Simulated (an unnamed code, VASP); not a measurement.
BeS: VASP beside the unnamed code

```
CELL_PARAMETERS angstrom
-2.40465 2.40465 2.68611
2.40465 -2.40465 2.68611
2.40465 2.40465 -2.68611
ATOMIC_POSITIONS crystal
Be 0.37885 0.37885 0.00000
Be 0.12885 0.62885 0.50000
S 0.68170 0.68170 0.00000
S 0.43170 0.93170 0.50000
```

Alike in both runs: task relaxation of cell and atoms; functional PBE; k mesh 6 × 6 × 6; occupations gaussian, width 0.1 eV; no spin polarisation.

```csv
,VASP,unnamed code
version,VASP 6.6.1,unnamed code
potentials or method,"VASP PAW PBE potentials, release 64 (Be, S)","scalar-relativistic, plane waves, PAW"
plane-wave cutoff (eV),600,420
valence electrons in the cell,16,16
```

```tsv
	VASP	unnamed code	unnamed code less VASP
relaxed volume (Å³/atom)	13.13	18.76	+5.630
relaxed cell length with the largest relative difference (Å)	5.716	6.457	+0.7417
energy change over the relaxation (meV/atom)	-1124	-1764	-640.4
```

One of these differences is far larger than is usual between the two programs; its cause wasn't traced.

Caveats: the volume moved by over 15 % (VASP).

Run times:

|  | VASP | unnamed code |
| --- | --- | --- |
| wall time | not given | 69 s |
| run on | 1 core | 1 thread |
| processor | Intel Xeon 6975P-C (Granite Rapids) | Intel Xeon Platinum 8488C (Sapphire Rapids) |
| launch command | `mpirun -np 1 vasp_std > vasp.out` | `dft run input.yaml --threads 1 --pin off --max-ram 2560MiB --backend cpu --events-out ev --progress --plain --runs-dir out` |

Each time is that of a single run on a host shared with other jobs, which can slow it. The unnamed code's time covers its whole relaxation, of 28 steps. The unnamed code was a development build.
